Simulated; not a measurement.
## Competing defect configurations in cubic perovskite BaTiO3, charge 0

Calculated with an electronic-structure code (density functional theory, PAW, plane waves); no spin–orbit coupling unless a column names it. Supercell Ba8ZrTi7O24, charge 0, a = 7.940 Å, b = 7.940 Å, c = 7.940 Å, α = 90.00°, β = 90.00°, γ = 90.00°, the single k point (¼, ¼, ¼) without its symmetry partners. All starts hold the same atoms, so total energies compare directly. Each was relaxed with PBEsol in a fixed cell; other functionals are single points on PBEsol atoms.

Starts (places in fractions of the cell):
- start 1: Zr started on a Ba site and Ba started on a Ti site, 3.44 Å apart on the ideal sites at (0.500, 0.500, 0.500; 0.250, 0.250, 0.250)
- start 2: Zr started on a Ti site at (0.250, 0.250, 0.250)

Question: Which start is likely to end lowest, and by about how much?

Answer: PBEsol: start 2, by 6.70 eV over the next; r²SCAN: start 2, by 7.52 eV over the next.

```csv
start,PBEsol energy above the lowest (eV),r²SCAN energy above the lowest (eV),"moment (μB; PBEsol, r²SCAN)",nearest atoms at the end (Å)
start 1,6.70,7.52,0 (no spin),"O 2.04, O 2.04, O 2.16, O 2.17"
start 2,0.00,0.00,0 (no spin),"O 2.05, O 2.05, O 2.06, O 2.06"
```

The functionals agree on the lowest. By r²SCAN the Boltzmann weight of the second against the lowest is about 1e-38 at 1000 K, before site counts and vibrations.

Nearest atoms count from the first placed atom, else from the first vacant site. Each end is a point of small forces, not tested as a minimum, and a lower structure may exist that no start reached. The ideal cubic host may itself distort, and open points of one kind can be equal by symmetry.

Wall time of the runs with 40 atoms in the input: r2SCAN single point (2 runs), 7.1 to 7.2 s each; PBEsol relaxation (2 runs), 18 to 25 s each. They ran on 8 threads of Intel Xeon 6975P-C. Launch command: `dft run in.yaml --threads 8 --pin off --max-ram 13300MiB --runs-dir r --events-out ev --progress --plain`. The times give a sense of scale, and aren't a controlled comparison. The machines were shared with other jobs. The program was a development build.
